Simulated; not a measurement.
SrTe in the h-MgO structure was relaxed with 3 functionals, cell and atoms free, the symmetry of the start kept (meshes: PBE 6×6×4, r2SCAN 6×6×4, PBEsol 6×6×4). No spin polarisation. The prototype was imposed, so other structures may be more stable.

The r2SCAN result:
```cif
data_structure
_symmetry_space_group_name_H-M 'P6_3/mmc'
_symmetry_Int_Tables_number 194
_cell_length_a 5.6769
_cell_length_b 5.6769
_cell_length_c 6.6421
_cell_angle_alpha 90.000
_cell_angle_beta 90.000
_cell_angle_gamma 120.000
_cell_volume 185.38
loop_
_atom_site_label
_atom_site_type_symbol
_atom_site_symmetry_multiplicity
_atom_site_Wyckoff_symbol
_atom_site_fract_x
_atom_site_fract_y
_atom_site_fract_z
_atom_site_occupancy
Sr1 Sr 2 c 0.33333 0.66667 0.25000 1
Te1 Te 2 d 0.66667 0.33333 0.25000 1
```

Space group P6_3/mmc (No. 194), hexagonal; conventional cell a = 5.677 Å, c = 6.642 Å, 46.35 Å³ an atom. Around Sr lie 5 Te at 3.28–3.32 Å; around Te lie 5 Sr at 3.28–3.32 Å.

Q: Order the functionals by the relaxed volume, smallest first.
A. PBEsol
B. r2SCAN
C. PBE

A: A (44.57 Å³/atom), B (46.35 Å³/atom), C (46.70 Å³/atom).

Q: How does the cell change with PBEsol?

A: a = 5.609 Å, c = 6.544 Å; the volume differs by -3.8 % from r2SCAN's. Around Sr lie 5 Te at 3.24–3.27 Å; around Te lie 5 Sr at 3.24–3.27 Å.

Q: What lattice does PBE give?

A: a = 5.693 Å, c = 6.654 Å; the volume differs by +0.8 % from r2SCAN's. Sr has 5 Te at 3.29–3.33 Å; Te has 5 Sr at 3.29–3.33 Å.

Q: Held at the r2SCAN cell, what mean stress does PBE find, and does its sign point to its own minimum?

A: Yes. PBE +0.19 GPa, and its relaxed volume is +0.8 % from r2SCAN's. Compression counts positive, so a positive stress asks for a larger cell.

Wall-clock times with 4 atoms in the input: PBEsol relaxation, 7 s; PBE band structure, 15 s; PBE relaxation, 28 s; r2SCAN relaxation, 30 s. They ran on 2 threads (processor not recorded). This isn't a like-for-like benchmark. The program was a development build.
